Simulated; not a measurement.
Level of theory: DFT PBE, scalar-relativistic, plane waves, PAW. Settings: cutoff 420 eV, Γ-centred meshes spaced at most about 0.3 Å⁻¹ (2π included), Gaussian smearing. No spin polarisation in the final relaxations.

These are static total energies at zero pressure.

Two forms of LiBH₄ were relaxed alike.

1.

```
CELL_PARAMETERS angstrom
-2.12949 2.12949 2.87985
2.12949 -2.12949 2.87985
2.12949 2.12949 -2.87985
ATOMIC_POSITIONS crystal
Li 0.00000 0.00000 0.00000
B 0.25000 0.75000 0.50000
H 0.93612 0.49276 0.16997
H 0.23385 0.06388 0.55664
H 0.50724 0.67721 0.44336
H 0.32279 0.76615 0.83003
```

2.

```
CELL_PARAMETERS angstrom
4.24533 0.00000 0.00000
0.05619 4.25539 0.00000
0.21363 0.22477 5.78399
ATOMIC_POSITIONS crystal
Li 0.02411 0.97604 0.99965
Li 0.44414 0.55316 0.49960
B 0.99461 0.49199 0.77337
B 0.51057 0.00295 0.22671
H 0.03098 0.47497 0.98274
H 0.72230 0.84475 0.31314
H 0.08831 0.74725 0.69470
H 0.55046 0.27932 0.26287
H 0.71463 0.46266 0.74200
H 0.25357 0.91461 0.30636
H 0.14376 0.27854 0.68224
H 0.52256 0.97377 0.01662
```

Question: Which is lower in energy, and by how much?

Answer: Cell 2 is lower, by 7 meV/atom. Cell 1 has space group I-4 (No. 82), 8.7 Å³/atom and a gap of 6.04 eV on its mesh; cell 2 has space group P1 (No. 1), 8.7 Å³/atom and a gap of 6.14 eV. Counting H atoms around B and Li (those within 1.25 times the shortest such distance or 1.15 times the sum of covalent radii; a slash parts the counts of unlike sites), cell 1 has Li 4, B 4 and cell 2 has Li 6/8, B 4. Both come from invented guesses. The part of the Crystallography Open Database at hand lists LiBH4 in space groups No. 40, 62, 186; no cell shown has one of them.

Kohn–Sham gaps at this level usually fall short of measured ones. With hydrogen, zero-point motion can shift such differences by 10 meV/atom or more. Cells relaxed within their symmetry can be saddle points. The P1 cell of LiBH4 came from shaking the I-4 one.

Of two of the runs behind this (PBE cell relaxation; inputs of 6 to 12 atoms), the shorter took 9.7 s of wall time and the longer 2.1 min, on one thread of Arm Neoverse V1. Launch command: `dft run input.yaml --threads 1 --pin off --max-ram 2560MiB --backend cpu --events-out ev --progress --plain --runs-dir out`. The hosts were shared, so the times are rough. The program was a development build.
